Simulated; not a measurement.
Method: DFT PBE, scalar-relativistic, plane waves, PAW. All cells share a 420 eV cutoff and Γ-centred k meshes spaced about 0.3 Å⁻¹ or finer (0.25 for metals, 2π included). No spin polarisation in the final relaxations.

Temperature and zero-point effects are left out. All come from trial cells, and lower structures may exist.

Question: These unrelaxed guesses for Cu4Ru are each relaxed within their symmetry. Order them by the energy at which they end, lowest first.
A.

```xyz
5
Lattice="-1.2955 1.2955 9.1600 1.2955 -1.2955 9.1600 1.2955 1.2955 -9.1600" Properties=species:S:1:pos:R:3 pbc="T T T"
Cu    0.0000    0.0000   14.6560
Cu    0.0000    0.0000    7.3280
Cu    0.0000    0.0000    3.6640
Cu    0.0000    0.0000   10.9920
Ru    0.0000    0.0000    0.0000
```

B.

```xyz
15
Lattice="2.5910 0.0000 0.0000 -1.2955 2.2439 0.0000 0.0000 0.0000 31.7300" Properties=species:S:1:pos:R:3 pbc="T T T"
Cu    0.0000    1.4959    8.4613
Cu    1.2955    0.7480   10.5767
Cu    1.2955    0.7480    4.2307
Cu    0.0000    1.4959   14.8073
Cu    1.2955    0.7480   16.9227
Cu    1.2955    0.7480   23.2687
Cu    0.0000    1.4959   21.1533
Cu    0.0000    1.4959   27.4993
Cu    0.0000    0.0000   25.3840
Cu    0.0000    0.0000   19.0380
Cu    0.0000    0.0000    6.3460
Cu    0.0000    0.0000   12.6920
Ru    0.0000    1.4959    2.1153
Ru    1.2955    0.7480   29.6147
Ru    0.0000    0.0000    0.0000
```

C.

```xyz
5
Lattice="1.2955 0.7480 10.5767 -1.2955 0.7480 10.5767 0.0000 -1.4959 10.5767" Properties=species:S:1:pos:R:3 pbc="T T T"
Cu    0.0000    0.0000    6.3460
Cu    0.0000    0.0000   19.0380
Cu    0.0000    0.0000   25.3840
Cu    0.0000    0.0000   12.6920
Ru    0.0000    0.0000    0.0000
```

D.

```xyz
10
Lattice="2.5910 0.0000 0.0000 -1.2955 2.2439 0.0000 0.0000 0.0000 21.1500" Properties=species:S:1:pos:R:3 pbc="T T T"
Cu    0.0000    1.4959    9.5175
Cu    1.2955    0.7480   11.6325
Cu    0.0000    1.4959   13.7475
Cu    0.0000    1.4959   17.9775
Cu    1.2955    0.7480    3.1725
Cu    0.0000    1.4959    5.2875
Cu    1.2955    0.7480    7.4025
Cu    1.2955    0.7480   15.8625
Ru    0.0000    1.4959    1.0575
Ru    1.2955    0.7480   20.0925
```

Answer: B (ends in P-3m1, 0 meV/atom), D (ends in P-3m1, 15 meV/atom), C (ends in R-3m, 67 meV/atom), A (ends in I4/mmm, 80 meV/atom). Even the lowest end lies +0.06 eV/atom against the elements.

The k mesh leaves some 4 meV/atom of noise in the energy of each metallic cell. Cells relaxed within their symmetry can be saddle points. Some types were kept out of the candidates beforehand, so the set may lack a known form.

Cost: 8 of the runs behind this (PBE cell relaxation; inputs of 5 to 15 atoms) took 29 s to 5.8 min of wall time each (median 2 min), on one thread of Arm Neoverse V2. Launch command: `dft run input.yaml --threads 1 --pin off --max-ram 2560MiB --backend cpu --events-out ev --progress --plain --runs-dir out`. The hosts were shared, and the program was a development build.
